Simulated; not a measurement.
# Notes on LiGaS2

```
Li S Ga
1.0
     6.46115    0.00000    0.00000
     0.00000    7.78988    0.00000
     0.00000    0.00000    6.18027
Li S Ga
4 8 4
Direct
  0.41000 0.87800 0.11800
  0.59000 0.12200 0.61800
  0.09000 0.37800 0.61800
  0.91000 0.62200 0.11800
  0.90640 0.63480 0.50640
  0.09360 0.36520 0.00640
  0.59360 0.13480 0.00640
  0.40640 0.86520 0.50640
  0.06610 0.88140 0.99070
  0.93390 0.11860 0.49070
  0.43390 0.38140 0.49070
  0.56610 0.61860 0.99070
  0.07300 0.87410 0.62290
  0.92700 0.12590 0.12290
  0.42700 0.37410 0.12290
  0.57300 0.62590 0.62290
```

The numbers come from plane-wave PAW DFT: PBE, no spin polarisation, 420 eV, 4×4×4 Γ-centred k points, methfessel-paxton occupations (width 0.1404 eV). Nothing was relaxed.

(1) What do density and ELF say about some of the short contacts?

(2) Where is the largest force?

(3) Is there a gap, and of what kind?

(4) What is the formation energy?

(5) What does the stress say?

(6) What is the character of the valence top and the conduction bottom?

(7) Give the Bader charges.

Origin: a known structure type with other elements, at an estimated volume, so it need not be a known compound.

## Answers

(1) S–Ga at 2.26 Å: least valence density 0.59 e/Å³ and ELF 0.48 there. Li–S at 2.36 Å: least valence density 0.15 e/Å³ and ELF 0.04 there, a closed-shell (ionic or weak) contact. These are pseudo-fields; inside the PAW spheres they differ from the all-electron ones.

(2) The largest is on S5 (and as large on other atoms): 0.27 eV/Å, components (0.13, -0.18, -0.14). It makes 120° with the line to a nearest neighbour, Ga13 at 2.27 Å.

(3) The gap is 3.25 eV, direct at the points sampled.

(4) -1.03 eV an atom against the elements' usual phases (free molecules for gases, crystals otherwise, with no correction for O₂ or N₂), so it is bound against them; other compounds may still compete. Relaxing would lower it.

(5) The pressure is 3.5 GPa (compression positive), so with the atoms held at these fractions the cell would first expand.

(6) Within 0.7 eV of the edges, the states project mainly on S p (96 %) below the gap and on Ga s (31 %), S p (30 %) and Ga p (16 %) above it.

(7) Bader charges in e: Li +0.87, Ga +1.25, S -1.06. In the mean Ga gives up most and S takes most.

The run behind this (16 atoms in its input) needed 4.3 min of wall time on one thread (processor not recorded). The program was a development build.
